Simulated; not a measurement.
**Structures of LiY3: which is lowest?**

Plane-wave DFT with scalar-relativistic PAW potentials, cutoff 420 eV, Γ-centred meshes chosen by cell and gap, Gaussian smearing with energies taken to zero width. Every cell was relaxed (cell and atoms) in a run of its own, within the symmetry of its start. Functional: PBE.

Relaxed structures (starts from databases or built by putting these elements on another compound's sites):
A. Pm-3n, 8 atoms in the computed cell, a = 6.230 Å; sites (symmetry × multiplicity) Li m-3. × 2, Y -4m.2 × 6; start: built
B. P6_3/mmc, 8 atoms in the computed cell, a = 7.040 Å, c = 5.588 Å; sites (symmetry × multiplicity) Li -6m2 × 2, Y mm2 × 6; start: built

**Question.** Rank them by energy. Could pressure change the order?

**Answer.**
| structure | group | E − E(lowest) (meV/atom) | V (Å³/atom) | gap on mesh (eV) |
| --- | --- | --- | --- | --- |
| B | P6_3/mmc | 0.0 | 29.98 | 0.00 |
| A | Pm-3n | 26.9 | 30.22 | 0.00 |

B is lowest, 27 meV/atom under A. The lowest is also the densest of these, so pressure wouldn't bring one of the others in at first order. Other structures may lie lower than all of these, and vibrations aren't counted.

Run times: of two timed runs behind this (PBE cell relaxation; inputs of 8 atoms), the shorter took 22 s of wall time and the longer 91 s, on one thread of Intel Xeon Platinum 8488C (Sapphire Rapids). The hosts were shared, and the program was a development build.
